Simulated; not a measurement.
# TaTlS2, relaxation

The input file (plane waves):

```yaml
crystal:
  lattice:
    - [1.851989, 3.207738, 0.0]
    - [-1.851989, 3.207738, 0.0]
    - [0.0, -2.138492, 7.265618]
  atoms:
    - { symbol: Tl, position: [0.0, 0.0, 0.0] }
    - { symbol: S, position: [0.142, 0.142, 0.426] }
    - { symbol: S, position: [0.26, 0.26, 0.78] }
    - { symbol: Ta, position: [0.858, 0.858, 0.574] }
  symmetry: { tolerance: 0.0003 }
kpoints:
  mp_grid: { grid: [7, 7, 7], shift: [0, 0, 0] }
magnetization:
  spin_polarized: false
scf:
  occupations: { method: gaussian, width: 0.0541 }
  lower_state_search: "off"
hamiltonian:
  pseudopotentials: { kind: paw }
  xc: pbe
basis:
  ecutwfc: 420
  fft_grid_basis: typed
relax:
  max_steps: 40
  cell: { p_target: 0.0 }
  f_tol: 0.03
output:
  forces: true
  stress: true
  eigenvalues: true
  bader: true
  populations: true
  elf: true
  write_potential: true
  volumetric_format: npy
  dos:
    e_range: [-12, 8]
    de: 0.05
    projected: { site_lists: { S: [S], Ta: [Ta], Tl: [Tl] } }
checkpoint:
  read: saved_state
```

Run with:

```bash
dft run input.yaml --threads 2 --pin off --max-ram 3584MiB --backend cpu --events-out ev --progress --plain --runs-dir out
```

Origin of the cell: a known structure type with other elements, at an estimated volume, so it need not be a known compound.

The saved state is a converged single point of the same cell.

Excerpt of the output:

```
Pseudopotentials: kind: paw
Pseudopotential: Tl, paw, valence charge 13, recommended cutoff 420 eV (normal), Tl.paw
Pseudopotential: S, paw, valence charge 6, recommended cutoff 420 eV (normal), S.paw
Pseudopotential: Ta, paw, valence charge 13, recommended cutoff 420 eV (normal), Ta.paw
Functional definition: PBE
  exchange = pbe_x(kappa = kappa, mu = beta*pi^2/3)
  correlation = pbe_c(beta = beta)
Crystal: 4 atoms, lattice volume = 86.326 Å³
Basis set: ecut = 420 eV, 1699 PW (Γ), exchange–correlation on 50×50×108 points (8 copies of the dense FFT grid, shifted against one another)
Bands: 23, of which v1, the nominal top of the filled ones, is band 19 counted from 1 (18 counted from 0)
Symmetry: 6 space group operations
[… 9 lines left out …]
Initial density: read from a saved state, or passed on in memory by an earlier SCF of this step, an earlier step, the calling program or the single point that the run made first
Functional: x = pbe(κ = 0.804, μ = 0.219515), c = pbe(β = 0.066725)
SCF iter   1: F=—  HF=-23181.372559 eV  Δρ=8.93e-4  dr2=7.51e-4
SCF iter   2: F=—  HF=-23181.373213 eV  Δρ=4.36e-4  dr2=4.34e-4
SCF iter   3: F=—  HF=-23181.373128 eV  Δρ=1.08e-4  dr2=2.97e-5
SCF iter   4: F=—  HF=-23181.373180 eV  Δρ=2.55e-5  dr2=1.15e-6
SCF iter   5: F=—  HF=-23181.373180 eV  Δρ=8.85e-6  dr2=1.52e-7
SCF iter   6: F=-23181.373180 eV  HF=-23181.373180 eV  Δρ=2.65e-6  dr2=6.29e-9
relax step   1: F+E_penalty+E_count = -23181.373180 eV  Δ(F+E_penalty+E_count) = +0.000e0 eV  max|allowed force component| = 3.895e0 eV/Å  Δτ_max = 0.0000 Å  P = +10.683 GPa  Ω = 86.326 Å³  ( […]
relax step   2: F+E_penalty+E_count = -23182.823693 eV  Δ(F+E_penalty+E_count) = -1.451e0 eV  max|allowed force component| = 9.611e-1 eV/Å  Δτ_max = 0.1950 Å  P = +1.111 GPa  Ω = 88.921 Å³  e […]
relax step   3: F+E_penalty+E_count = -23183.437555 eV  Δ(F+E_penalty+E_count) = -6.139e-1 eV  max|allowed force component| = 5.068e-1 eV/Å  Δτ_max = 0.0642 Å  P = +0.175 GPa  Ω = 87.095 Å³ […]
relax step   4: F+E_penalty+E_count = -23183.819606 eV  Δ(F+E_penalty+E_count) = -3.821e-1 eV  max|allowed force component| = 3.152e-1 eV/Å  Δτ_max = 0.0616 Å  P = +1.297 GPa  Ω = 85.797 Å³ […]
relax step   5: F+E_penalty+E_count = -23183.970850 eV  Δ(F+E_penalty+E_count) = -1.512e-1 eV  max|allowed force component| = 2.421e-1 eV/Å  Δτ_max = 0.0646 Å  P = +2.128 GPa  Ω = 85.598 Å³ […]
relax step   6: F+E_penalty+E_count = -23184.008379 eV  Δ(F+E_penalty+E_count) = -3.753e-2 eV  max|allowed force component| = 3.400e-1 eV/Å  Δτ_max = 0.0673 Å  P = -1.705 GPa  Ω = 89.498 Å³ […]
relax step   7: F+E_penalty+E_count = -23184.018208 eV  Δ(F+E_penalty+E_count) = -9.829e-3 eV  max|allowed force component| = 2.550e-2 eV/Å  Δτ_max = 0.0085 Å  P = -0.107 GPa  Ω = 88.407 Å³ […]
relax step   8: F+E_penalty+E_count = -23184.018575 eV  Δ(F+E_penalty+E_count) = -3.673e-4 eV  max|allowed force component| = 1.846e-2 eV/Å  Δτ_max = 0.0106 Å  P = +0.088 GPa  Ω = 88.165 Å³ […]
relax step   9: F+E_penalty+E_count = -23184.018613 eV  Δ(F+E_penalty+E_count) = -3.716e-5 eV  max|allowed force component| = 2.760e-2 eV/Å  Δτ_max = 0.0025 Å  P = -0.033 GPa  Ω = 88.394 Å³ […]
relax step  10: F+E_penalty+E_count = -23184.044002 eV  Δ(F+E_penalty+E_count) = -2.539e-2 eV  max|allowed force component| = 2.802e-2 eV/Å  Δτ_max = 0.0000 Å  P = +0.358 GPa  Ω = 88.394 Å³  stress off target by 1.11e0 GPa […]
relax step  11: F+E_penalty+E_count = -23184.047587 eV  Δ(F+E_penalty+E_count) = -3.585e-3 eV  max|allowed force component| = 8.759e-3 eV/Å  Δτ_max = 0.0122 Å  P = +0.109 GPa  Ω = 89.102 Å³ […]
relax step  12: F+E_penalty+E_count = -23184.047786 eV  Δ(F+E_penalty+E_count) = -1.992e-4 eV  max|allowed force component| = 5.310e-3 eV/Å  Δτ_max = 0.0101 Å  P = -0.003 GPa  Ω = 89.384 Å³ […]
relax step  13: F+E_penalty+E_count = -23184.047987 eV  Δ(F+E_penalty+E_count) = -2.009e-4 eV  max|allowed force component| = 5.350e-3 eV/Å  Δτ_max = 0.0000 Å  P = -0.004 GPa  Ω = 89.384 Å³  stress off target by 4.21e-3 GPa […]
SCF 13 converged in 7 iterations: F = -23184.047987 eV  dr2 = 5.74e-12
basis re-selected at this cell: Δ(F+E_penalty+E_count) = -2.009e-4 eV, ΔP = -0.000 GPa vs the last step (what re-selecting the basis moved, of the pressure what is left beyond the Pulay corre […]
SCF converged after 7 iterations
Free energy (F): -23184.047987 eV
Harris-Foulkes:  -23184.047987 eV  (|F-HF|=7.28e-12)
Internal energy: -23184.043344 eV  (E = F + TS)
E sigma→0 (E₀):  -23184.045666 eV
Entropy (-TS):   -0.004644 eV (-1.161 meV/atom)
Fermi energy:    9.808312 eV
--- Per-component energies (eV) ---
  E_band       = -192.927411
  E_kinetic    = 913.770147
  E_local      = -2334.249005  (includes V_loc(G=0)·N_el)
  E_nonlocal   = 388.172186
  E_hartree    = 878.222810
  E_xc         = -644.298055
  E_vxc        = -522.163416  (∫ρ·V_xc dr)
  E_paw        = -19760.847717  (= ΣΔE_a)
  E_vpaw       = -394.903145  (= ΣTr[D̂ρ^β])
  E_aug_tail   = 0.000186  (compensation charges beyond the density's cutoff)
  E_ewald      = -2624.813897
  E_smearing   = -0.004644  (= −TS)
  Σ components = -23184.047987   (vs F -23184.047987, Δ=0.00e0)
--- Forces (eV/Å), atoms counted from 1 ---
  atom   1  Tl     0.000000     0.000000    -0.003667
  atom   2  S      0.000000     0.000000    -0.000533
  atom   3  S      0.000000     0.000000    -0.001150
  atom   4  Ta     0.000000     0.000000     0.005350
  max |Σ_I F_I| component: 4.47e-7 eV/Å
--- Stress (GPa, compression-positive) ---
       -0.004214      -0.000000      -0.000000
       -0.000000      -0.004214       0.000000
       -0.000000       0.000000      -0.002744
  P = ⅓ Tr σ = -0.0037 GPa (-0.037 kbar)
--- Relaxed structure (11 steps of the walk, 11 accepted, 2 SCFs on fresh bases) ---
  F+E_penalty+E_count = -23184.047987 eV   max|allowed force component| = 5.350e-3 eV/Å   (the final SCF, on the basis selected at the relaxed cell)
  cell:  # Å, volume = 89.3837 Å³
    - [1.682928, 2.914916, -7.079e-17]
    - [-1.682928, 2.914916, -7.079e-17]
    - [0.0, -1.943277, 9.110384]
  atoms:
    - { symbol: Tl, position: [0.022310, 0.022310, 0.066931] }
    - { symbol: S, position: [0.133597, 0.133597, 0.400790] }
    - { symbol: S, position: [0.247130, 0.247130, 0.741389] }
    - { symbol: Ta, position: [0.856964, 0.856964, 0.570891] }
--- Löwdin populations: 4 sites ---
  site symbol       q [e]
     0     Tl     12.8762
     1      S      6.1961
     2      S      6.2172
     3     Ta     12.4937
  spilling = 0.005707 (of n_electrons = 38.000000)
--- Bader charges: 4 sites ---
  site symbol  charge [e]  shift [e]
     0     Tl      0.3096     0.0000
     1      S     -0.9851     0.0028
     2      S     -0.9933     0.0028
     3     Ta      1.6688     0.0056
  estimated error of the sums over rays = 7.7e-4 e
```

The starting structure.

Space group R3m (No. 160); the run's cell has a = 3.704 Å, b = 3.704 Å, c = 7.574 Å, α = 104.15°, β = 104.15°, γ = 60.00°. Shortest distances: S–Ta 2.39 Å, S–S 2.57 Å, S–Tl 2.67 Å, Ta–Tl 3.10 Å.

After:

Space group R3m (No. 160); the run's cell has a = 3.366 Å, b = 3.366 Å, c = 9.315 Å, α = 100.41°, β = 100.41°, γ = 60.00°. Shortest distances: S–Ta 2.49 Å, S–Tl 3.04 Å, S–S 3.10 Å, Ta–Ta 3.37 Å, Tl–Tl 3.37 Å.

```
Free energy lowered by  : 668.7 meV/atom
Volume change           : 3.54 %
Final pressure          : 0.00 GPa
Relaxation steps listed : 13
```

Caveats: no moments, though an odd count or open d shells may carry them; no spin-orbit coupling, though heavy elements are present; the k mesh is coarse if the cell is a metal; the relaxation held the start's symmetry, so the end may be a saddle point.

The run took 67 s on 2 threads of Arm Neoverse V2, with other jobs on the host, peak memory 0.41 GiB, from a saved density.
